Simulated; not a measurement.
Relaxed sheet of CF (a trial structure of the chair type), cell area A = 5.847 Å²:

```yaml
crystal:
  lattice:
    - [2.59830, 0.00000, 0.00000]
    - [-1.29915, 2.25019, 0.00000]
    - [0.00000, 0.00000, 32.00000]
  periodic: [true, true, false]
  atoms:
    - { symbol: C, position: [0.33333, 0.66667, 0.50769] }
    - { symbol: C, position: [0.66667, 0.33333, 0.49231] }
    - { symbol: F, position: [0.33333, 0.66667, 0.55055] }
    - { symbol: F, position: [0.66667, 0.33333, 0.44945] }
```

All numbers below come from DFT PBE+D3(BJ), scalar-relativistic, plane waves, PAW. Cutoff 420 eV; k points 12×12×1 on the computed 4-atom cell (Γ-centred); Gaussian smearing, width 0.02 eV; no spin polarisation. The sheet is isolated along c (Coulomb cut-off).

Under biaxial strain, atoms relaxed, stress positive in compression; ΔE is the free energy at this smearing, of which the stress is the derivative:

```
strain (%)  σxx (N/m)  σyy (N/m)  ΔE (meV/cell) thickness (Å)
        -2      5.883      5.883          40.79          3.239
        +2     -4.726     -4.726          36.20          3.232
```

(1) Which in-plane elastic constants follow from the stresses?

(2) Do the energies agree?

(3) The unstrained thickness between the outer atoms is 3.235 Å. How does it respond?

(4) The gap on the k mesh is 3.129 eV at −2 %, 3.204 eV unstrained and 3.235 eV at +2 %. What is its slope?

Results:

(1) With εxx = εyy = ε the tension along x is (C11 + C12)ε. The central difference gives C11 + C12 = (5.883 − (-4.726))/0.04 = 265.2 N/m and C22 + C12 = 265.2 N/m. The layer modulus for a change of area, (C11 + C22 + 2C12)/4, is 132.6 N/m.

(2) The second difference [ΔE(−ε) + ΔE(+ε)]/(A·ε²) = (40.79 + 36.20) meV/(5.847 Å² × 0.0004) × 16.02 N/m per eV/Å² = 527.4 N/m should equal C11 + C22 + 2C12 = 530.4 N/m; they differ by 0.6 %, so the two routes agree. The stress in compression and in tension differ in size because of the third-order constants.

(3) d ln t/dε = (3.232 − 3.239)/(3.235 × 0.04) = -0.05: the sheet thins as it is stretched, as its bonds turn towards the plane.

(4) On the stretched side 15 meV a percent, on the compressed side 38 meV a percent. The slopes differ, though both band edges stay at the same k points of the mesh: the gap curves with strain, or bands of different character cross there.

Wall-clock times with 4 atoms in the input, where recorded: PBE+D3(BJ) cell relaxation, 9.1 s; PBE+D3(BJ) relaxation (5 runs), 13 to 23 s each. They ran on one thread (processor not recorded). Launch command of the longest: `dft run input.yaml --threads 1 --pin off --max-ram 3072MiB --backend cpu --events-out ev --progress --plain --runs-dir out`. This isn't a like-for-like benchmark. The program was a development build.
